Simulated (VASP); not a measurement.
Crystal: MgSnO2.

```
Mg Sn O
1.0
     3.90061   -3.78230    0.00000
     3.90061    3.78230    0.00000
    -3.35949    0.00000    4.43381
Mg Sn O
2 2 4
Direct
  0.54476 0.45524 0.25000
  0.45524 0.54476 0.75000
  0.86545 0.13455 0.75000
  0.13455 0.86545 0.25000
  0.22051 0.52874 0.93183
  0.47126 0.77949 0.56817
  0.52874 0.22051 0.43183
  0.77949 0.47126 0.06817
```

The cell was built by a generator and needn't be a form met in nature.

Base run:

- Program: VASP 6.6.1
- Functional: PBE
- Potentials or basis: VASP PAW PBE potentials, release 64 (Mg, Sn_d, O)
- Cutoff: 520 eV
- k mesh: 4 × 4 × 4
- Occupations: gaussian, width 0.02 eV
- Spin: no spin polarisation

Its results: band gap on the k mesh 1.07 eV, indirect (least direct gap 1.31 eV); pressure 0.3 GPa; largest force 0.019 eV/Å.

Task: The run is repeated on the same cell with these changes: functional from PBE to HSE06; further incar settings from ALGO = Normal; EDIFF = 1e-06; NBANDS = 38 to ALGO = Normal; EDIFF = 1e-05; NBANDS = 38. What comes out?

Result: Band gap on the k mesh 1.61 eV, indirect (least direct gap 1.90 eV); pressure -3.3 GPa; largest force 0.665 eV/Å.

Caveats: spin-orbit coupling is left out, which moves the levels of the heavy elements; the PAW data sets were made with another functional, which shifts forces and pressure a little (some runs).

A k mesh can miss the band edges.

Wall time of the runs with 8 atoms in the input: PBE single point, 18 s; HSE06 single point, 16 min. They ran on 8 MPI ranks of Intel Xeon Platinum 8488C (Sapphire Rapids). Launch command: `mpirun -np 8 vasp_std > vasp.out`. The times give a sense of scale, and aren't a controlled comparison. The hosts were shared with other jobs, which can slow a run.
